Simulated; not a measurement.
Bi2O3 (A-La2O3 type) at its r2SCAN geometry, run at 3 levels of theory. The calculation is spin-unpolarised, and the structure need not be a phase that has been made.

The LDA input:
```yaml
crystal:
  lattice:
    - [3.8610186299, 0.0, 0.0]
    - [-1.9305093149, 3.343740218, 0.0]
    - [0.0, 0.0, 5.9339048821]
  atoms:
    - { symbol: Bi, position: [0.3333333333, 0.6666666667, 0.2443391815] }
    - { symbol: Bi, position: [0.6666666667, 0.3333333333, 0.7556608185] }
    - { symbol: O, position: [0.0, 0.0, 0.0] }
    - { symbol: O, position: [0.3333333333, 0.6666666667, 0.6310922987] }
    - { symbol: O, position: [0.6666666667, 0.3333333333, 0.3689077013] }
kpoints:
  mp_grid: { grid: [12, 12, 4] }
  band_path:
    path:
      - [0.0, 0.0, 0.0]
      - [0.5, 0.0, 0.0]
      - [0.3333333333, 0.3333333333, 0.0]
      - [0.0, 0.0, 0.5]
      - [0.5, 0.0, 0.5]
      - [0.3333333333, 0.3333333333, 0.5]
      - [0.0, 0.5, 0.0]
      - [0.0, 0.5, 0.5]
    npoints: 1
hamiltonian:
  xc: lda
scf:
  occupations: { method: fixed }
  n_extra_bands: 5
output:
  forces: true
  stress: true
  eigenvalues: true
  write_density: true
  write_potential: true
  elf: true
  volumetric_format: npy
```

Main results, then, where recorded, the levels near the gap in eV from the Fermi energy (columns number the bands from 0), one row a point of the path (Γ, M, K, A, L, H, M, L):
```
Crystal: 5 atoms, lattice volume = 76.608 Å³
Symmetry: 12 space group operations
Space group: P-3m1 (ITA 164)
```
```
Basis set: ecut = 420 eV, 1495 PW (Γ)
k-points: 69 of 576
SCF 1 converged in 8 iterations: F = -25835.755004 eV  dr2 = 8.65e-9
Free energy (F): -25835.755004 eV
Fermi energy:    10.841520 eV
--- Forces (eV/Å), atoms counted from 1 ---
  atom   1  Bi      0.00000      0.00000      0.01113
  atom   2  Bi      0.00000      0.00000    -0.01113
  atom   3  O       0.00000      0.00000      0.00000
  atom   4  O       0.00000      0.00000      0.01554
  atom   5  O       0.00000      0.00000    -0.01554
--- Stress (GPa, compression-positive) ---
       -5.016419       0.000000       0.000000
        0.000000      -5.016419       0.000000
        0.000000       0.000000      -4.336384
  P = ⅓ Tr σ = -4.7897 GPa (-47.897 kbar)
```
```tsv
band_19	band_20	band_21	band_22	band_23	band_24	band_25	band_26
-2.622	-2.114	-2.114	-2.033	-0.396	2.237	4.132	4.132
-2.902	-2.598	-1.982	-1.656	0.000	2.810	4.137	5.076
-1.875	-1.875	-1.306	-0.722	-0.722	3.840	4.073	4.073
-2.672	-2.061	-2.061	-1.578	-0.719	1.362	2.970	2.970
-3.555	-1.609	-1.490	-1.470	-0.487	1.086	4.246	4.585
-3.156	-3.156	-1.821	-0.733	-0.733	3.607	3.739	3.739
-2.902	-2.598	-1.982	-1.656	0.000	2.810	4.137	5.076
-3.555	-1.609	-1.490	-1.470	-0.487	1.086	4.246	4.585
```

The LDA gap is indirect, 1.09 eV (M to L), below the direct gap of 1.57 eV at L.

Task: In the first input these blocks are replaced (the band path and keys that only write files left aside):
```yaml
kpoints:
  mp_grid: { grid: [6, 6, 4] }
hamiltonian:
  xc: r2scanh
```
What comes out?

Result:
```
Basis set: ecut = 500 eV, 1923 PW (Γ)
k-points: 24 of 144
SCF 1 stopped early in 5 iterations: F = -26525.962233 eV  dr2 = 1.11e-4
Exchange kernel: α = 0.1000, full range, Wigner–Seitz truncation, v(0) = 17052.4527 eV·Å³, q-mesh 6×6×4
SCF 2 converged in 7 iterations: F = -26523.115886 eV  dr2 = 7.88e-8
hybrid outer 1: dexx = +1.416e-3 eV, tail = 1.44e-6 eV
SCF 3 converged in 3 iterations: F = -26523.115846 eV  dr2 = 1.15e-9
hybrid outer 2: dexx = +1.502e-8 eV, tail = 2.73e-9 eV, Δε = 5.06e-4 eV, ΔF = 1.01e-3 eV/Å
Free energy (F): -26523.115846 eV
Fermi energy:    10.709489 eV
--- Forces (eV/Å), atoms counted from 1 ---
  atom   1  Bi      0.00000      0.00000      0.12045
  atom   2  Bi      0.00000      0.00000    -0.12045
  atom   3  O       0.00000      0.00000      0.00000
  atom   4  O       0.00000      0.00000    -0.02631
  atom   5  O       0.00000      0.00000      0.02631
--- Stress (GPa, compression-positive) ---
       -1.390096       0.000000       0.000000
        0.000000      -1.390096       0.000000
        0.000000       0.000000      -1.582867
  P = ⅓ Tr σ = -1.4544 GPa (-14.544 kbar)
```
```tsv
band_19	band_20	band_21	band_22	band_23	band_24	band_25	band_26
-3.031	-2.354	-2.354	-2.329	-0.411	3.140	5.271	5.271
-3.075	-2.845	-2.245	-1.978	0.000	3.766	5.260	6.285
-2.200	-2.200	-1.582	-0.773	-0.773	4.907	5.210	5.210
-3.074	-2.308	-2.308	-1.707	-0.824	2.317	4.074	4.074
-3.882	-1.889	-1.766	-1.714	-0.441	2.047	5.370	5.686
-3.482	-3.482	-2.090	-0.820	-0.820	4.659	4.816	4.816
-3.075	-2.845	-2.245	-1.978	0.000	3.766	5.260	6.285
-3.882	-1.889	-1.766	-1.714	-0.441	2.047	5.370	5.686
```
With r2SCANh the valence top lies at M and the conduction bottom at L, 2.05 eV higher; the smallest vertical gap, at L, is 2.49 eV. The mean pressure at these positions is -1.5 GPa, compression counted positive. (The program warns that its thresholds are loose for a hybrid's stress.)

DDH-PBE0. Against the first input these blocks differ (the band path and keys that only write files left aside):
```yaml
crystal:
  # lattice and atoms as above
  host: atoms
kpoints:
  mp_grid: { grid: [6, 6, 4] }
hamiltonian:
  xc:
    exchange: pbe
    correlation: pbe
    exx: { coeff: inverse_dielectric }
```

```
ε∞ on k-mesh 6×6×4 of a primitive cell: xx 8.4611, yy 8.4611, zz 8.3491; 3/Tr ε∞, of that cell with its empty space = 0.1187119358043429
Basis set: ecut = 420 eV, 1495 PW (Γ)
k-points: 24 of 144
SCF 1 stopped early in 5 iterations: F = -26493.529201 eV  dr2 = 1.02e-5
Exchange kernel: α = 0.1187, full range, Wigner–Seitz truncation, v(0) = 17052.4527 eV·Å³, q-mesh 6×6×4
SCF 2 stopped early in 7 iterations: F = -26493.510608 eV  dr2 = 5.51e-7
hybrid outer 1: dexx = +3.897e-3 eV, tail = 5.15e-6 eV
SCF 3 converged in 4 iterations: F = -26493.510529 eV  dr2 = 1.45e-9
hybrid outer 2: dexx = +6.504e-8 eV, tail = 3.46e-9 eV, Δε = 8.80e-4 eV, ΔF = 1.64e-3 eV/Å
Free energy (F): -26493.510529 eV
Fermi energy:    10.818124 eV
--- Forces (eV/Å), atoms counted from 1 ---
  atom   1  Bi      0.00000      0.00000    -0.04665
  atom   2  Bi      0.00000      0.00000      0.04665
  atom   3  O       0.00000      0.00000      0.00000
  atom   4  O       0.00000      0.00000      0.02608
  atom   5  O       0.00000      0.00000    -0.02608
--- Stress (GPa, compression-positive) ---
        1.292984       0.000000       0.000000
        0.000000       1.292984       0.000000
        0.000000       0.000000       1.611348
  P = ⅓ Tr σ = 1.3991 GPa (13.991 kbar)
```
```tsv
band_19	band_20	band_21	band_22	band_23	band_24	band_25	band_26
-2.910	-2.309	-2.309	-2.250	-0.395	3.016	5.043	5.043
-3.018	-2.803	-2.190	-1.886	0.000	3.616	5.045	6.042
-2.099	-2.099	-1.510	-0.759	-0.759	4.722	4.966	4.966
-2.957	-2.258	-2.258	-1.665	-0.796	2.147	3.864	3.864
-3.803	-1.813	-1.690	-1.638	-0.454	1.833	5.169	5.543
-3.393	-3.393	-2.031	-0.794	-0.794	4.455	4.609	4.609
-3.018	-2.803	-2.190	-1.886	0.000	3.616	5.045	6.042
-3.803	-1.813	-1.690	-1.638	-0.454	1.833	5.169	5.543
```

With DDH-PBE0 the valence top lies at M and the conduction bottom at L, 1.83 eV higher; the smallest vertical gap, at L, is 2.29 eV. With the atoms held, the mean pressure is +1.4 GPa (compression positive). (The program warns that its thresholds are loose for a hybrid's stress.)

The hybrids run on coarser meshes, which limits their stresses and small splittings of levels.

Totals of different functionals can't be compared.

Spin-orbit coupling is left out; in compounds of Pb, Bi, Tl or Hg it can lower a gap by up to about 1 eV, split its edges or invert the bands.

Time and hardware: 7 timed runs behind this (inputs of 5 atoms) took 3.4 s to 2.5 min of wall time each (median 37 s), on 2 threads of AMD EPYC 7R13 (Zen 3), plus one NVIDIA H100 GPU for 3 of the runs. Among them: LDA single point, 3.4 s on 2 threads; PBE band structure, 4.2 s on 2 threads; PBE relaxation, 29 s on 2 threads; r2SCAN relaxation, 37 s on 2 threads; r2SCANh single point, 48 s on one NVIDIA H100 GPU, with 2 threads. Each time covers all that its run computed. The machines were shared, so the times are rough. The program was a development build.
